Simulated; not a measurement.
Level of theory: DFT PBE, scalar-relativistic, plane waves, PAW. All cells share a 420 eV cutoff and Γ-centred k meshes spaced at most about 0.3 Å⁻¹ (about 0.25 or finer for metals, 2π included). No spin polarisation.

All energies are static (0 K, no zero-point motion).

Question: Order these relaxed structures of TaAl3N4 by energy, lowest first, with the energy over the lowest of them.
A.

```cif
data_structure
_symmetry_space_group_name_H-M 'I4/mmm'
_symmetry_Int_Tables_number 139
_cell_length_a 4.2009
_cell_length_b 4.2009
_cell_length_c 8.4221
_cell_angle_alpha 90.000
_cell_angle_beta 90.000
_cell_angle_gamma 90.000
_cell_volume 148.63
loop_
_atom_site_label
_atom_site_type_symbol
_atom_site_symmetry_multiplicity
_atom_site_Wyckoff_symbol
_atom_site_fract_x
_atom_site_fract_y
_atom_site_fract_z
_atom_site_occupancy
Ta1 Ta 2 a 0.00000 0.00000 0.00000 1
Al1 Al 2 b 0.50000 0.50000 0.00000 1
Al2 Al 4 d 0.50000 0.00000 0.25000 1
N1 N 4 e 0.50000 0.50000 0.23372 1
N2 N 4 c 0.00000 0.50000 0.00000 1
```

B.

```cif
data_structure
_symmetry_space_group_name_H-M 'P-6m2'
_symmetry_Int_Tables_number 187
_cell_length_a 5.7539
_cell_length_b 5.7539
_cell_length_c 2.6962
_cell_angle_alpha 90.000
_cell_angle_beta 90.000
_cell_angle_gamma 120.000
_cell_volume 77.31
loop_
_atom_site_label
_atom_site_type_symbol
_atom_site_symmetry_multiplicity
_atom_site_Wyckoff_symbol
_atom_site_fract_x
_atom_site_fract_y
_atom_site_fract_z
_atom_site_occupancy
Ta1 Ta 1 f 0.66667 0.33333 0.50000 1
Al1 Al 3 k 0.16003 0.32007 0.50000 1
N1 N 1 a 0.00000 0.00000 0.00000 1
N2 N 3 j 0.00657 0.50329 0.00000 1
```

Answer: A (0 meV/atom), B (256 meV/atom). Forms: A I4/mmm; B P-6m2. Counting N atoms around Al and Ta (those within 1.25 times the shortest such distance or 1.15 times the sum of covalent radii): A has Ta 6, Al 6; B has Ta 6, Al 6. Both come from invented guesses. The lowest form computed isn't among them: it has space group P-3m1 (No. 164), 9.2 Å³/atom and lies 133 meV/atom below the best shown.

These runs have no spin–orbit coupling, which can matter for Ta. Cells relaxed within their symmetry can be saddle points. Some structure types and database cells were kept out of the candidates from the start, so a known form may be missing.
